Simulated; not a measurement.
# In on a Yb site in YbAg, calculated

All numbers are calculated (PBEsol, no spin polarisation, no spin-orbit coupling; PAW set soft_2, 420 eV, k-mesh 3×3×3), not measured.

The relaxed host crystal (no gap at this level of theory):

```
Yb Ag
1.0
     3.58265    0.00000    0.00000
     0.00000    3.58265    0.00000
     0.00000    0.00000    3.58265
Yb Ag
1 1
Direct
  0.00000 0.00000 0.00000
  0.50000 0.50000 0.50000
```

Supercell of 32 atoms, rows of the matrix [[2,2,0],[2,0,-2],[0,2,-2]] times the cell vectors; In on a Yb site at (0.000, 0.000, 0.000) in fractions of the cell above. Atoms are relaxed at the host's cell.

Distances from the In atom (Å), by shell of the perfect crystal:

| shell | perfect crystal | relaxed, charge 0 |
| --- | --- | --- |
| 8 Ag | 3.10 | 3.09 |
| 6 Yb | 3.58 | 3.54 |

```csv
charge,gap of the cell on the mesh (eV)
0,0.00
```

Formation energy of the neutral defect: 0.40 eV, taking atoms from and to the elements' standard states (no corrections for gases), so it belongs to those chemical potentials alone.

Relaxed cell at charge 0:

```
YbAg In_Yb charge 0
1.0
     7.1653    7.1653    0.0000
     7.1653    0.0000   -7.1653
     0.0000    7.1653   -7.1653
In Yb Ag
1 15 16
Direct
  0.0000 0.0000 0.0000
  0.0000 0.0000 0.5000
  0.0000 0.5000 0.0000
  0.0000 0.5000 0.5000
  0.2500 0.2500 0.2500
  0.5000 0.0000 0.0000
  0.2472 0.2472 0.7528
  0.5000 0.0000 0.5000
  0.2472 0.7528 0.2472
  0.5000 0.5000 0.0000
  0.2472 0.7528 0.7528
  0.5000 0.5000 0.5000
  0.7528 0.2472 0.2472
  0.7528 0.2472 0.7528
  0.7528 0.7528 0.2472
  0.7500 0.7500 0.7500
  0.3729 0.8757 0.8757
  0.3755 0.8734 0.3755
  0.3755 0.3755 0.8734
  0.3755 0.3755 0.3755
  0.6271 0.1243 0.1243
  0.8757 0.8757 0.8757
  0.6245 0.1266 0.6245
  0.8757 0.8757 0.3729
  0.6245 0.6245 0.1266
  0.8757 0.3729 0.8757
  0.6245 0.6245 0.6245
  0.8734 0.3755 0.3755
  0.1243 0.1243 0.1243
  0.1243 0.1243 0.6271
  0.1243 0.6271 0.1243
  0.1266 0.6245 0.6245
```

Caveats: 4f shell without a U, which puts 4f levels too near the Fermi level; small supercell, so energies and levels can be off by tenths of an eV; the atoms kept the symmetry of the start, so a distorted state could lie lower.

Wall time of the runs, where recorded: PBEsol cell relaxation (2 atoms), 1.6 s; PBEsol single point (32 atoms), 11 s; PBEsol relaxation (32 atoms), 35 s. They ran on 8 threads of Intel Xeon 6975P-C (Granite Rapids). Launch command: `dft run input.yaml --threads 8 --pin off --max-ram 14336MiB --backend cpu --events-out ev --progress --plain --runs-dir out`. The times give a sense of scale, and aren't a controlled comparison. The machines were shared, and the program was a development build.
